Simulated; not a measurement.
Method: DFT PBE, scalar-relativistic, plane waves, PAW. Settings: cutoff 420 eV, Γ-centred meshes spaced at most about 0.3 Å⁻¹, and about 0.25 Å⁻¹ or finer for metals (2π included), Gaussian smearing. No spin polarisation.

Temperature and zero-point effects are left out.

Two relaxed structures of Na₄IN:

A.

```cif
data_structure
_symmetry_space_group_name_H-M 'I-4m2'
_symmetry_Int_Tables_number 119
_cell_length_a 4.7885
_cell_length_b 4.7885
_cell_length_c 17.2407
_cell_angle_alpha 90.000
_cell_angle_beta 90.000
_cell_angle_gamma 90.000
_cell_volume 395.33
loop_
_atom_site_label
_atom_site_type_symbol
_atom_site_symmetry_multiplicity
_atom_site_Wyckoff_symbol
_atom_site_fract_x
_atom_site_fract_y
_atom_site_fract_z
_atom_site_occupancy
Na1 Na 4 f 0.00000 0.50000 0.11479 1
Na2 Na 4 e 0.00000 0.00000 0.24495 1
I1 I 2 a 0.00000 0.00000 0.00000 1
N1 N 2 c 0.00000 0.50000 0.25000 1
```

B.

```cif
data_structure
_symmetry_space_group_name_H-M 'R-3m:H'
_symmetry_Int_Tables_number 166
_cell_length_a 4.5236
_cell_length_b 4.5236
_cell_length_c 25.3955
_cell_angle_alpha 90.000
_cell_angle_beta 90.000
_cell_angle_gamma 120.000
_cell_volume 450.04
loop_
_atom_site_label
_atom_site_type_symbol
_atom_site_symmetry_multiplicity
_atom_site_Wyckoff_symbol
_atom_site_fract_x
_atom_site_fract_y
_atom_site_fract_z
_atom_site_occupancy
Na1 Na 6 c 0.33333 0.66667 0.25861 1
Na2 Na 6 c 0.00000 0.00000 0.15324 1
I1 I 3 a 0.00000 0.00000 0.00000 1
N1 N 3 b 0.33333 0.66667 0.16667 1
```

Problem. Which is lower in energy, and by how much?

Solution. B is lower, by 6 meV/atom. A has space group I-4m2 (No. 119), 32.9 Å³/atom and no gap on its mesh; B has space group R-3m (No. 166), 25.0 Å³/atom and no gap. Counting I or N atoms around Na (for each partner element, those within 1.25 times its shortest distance or 1.15 times the sum of covalent radii, where it is the nearest in units of that sum or under 1.3; a plus sign parts groups by distance over the sum of covalent radii; a slash parts the counts of unlike sites), A has Na 2/3 and B has Na 3+1/4. The denser one is the lower, and pressure would at first widen the difference. In A, Na on its first site has 1 N at 2.33 Å, 2 I at 3.11 Å and 4 Na at 3.28–3.40 Å; I has 4 Na at 3.11 Å; N is surrounded by 6 Na at 2.33–2.40 Å; 1 more site not described. In B, Na on its first site has 1 N at 2.33 Å, 3 I at 3.23 Å and 3 Na at 3.29 Å; I is surrounded by 6 Na at 3.23 Å; around N lie 2 Na at 2.33 Å and 6 Na at 2.63 Å; 1 more site not described. Both come from invented guesses.

For metals, differences of a few meV/atom aren't resolved. These runs have no spin–orbit coupling, which can matter for I. Cells relaxed within their symmetry can be saddle points.
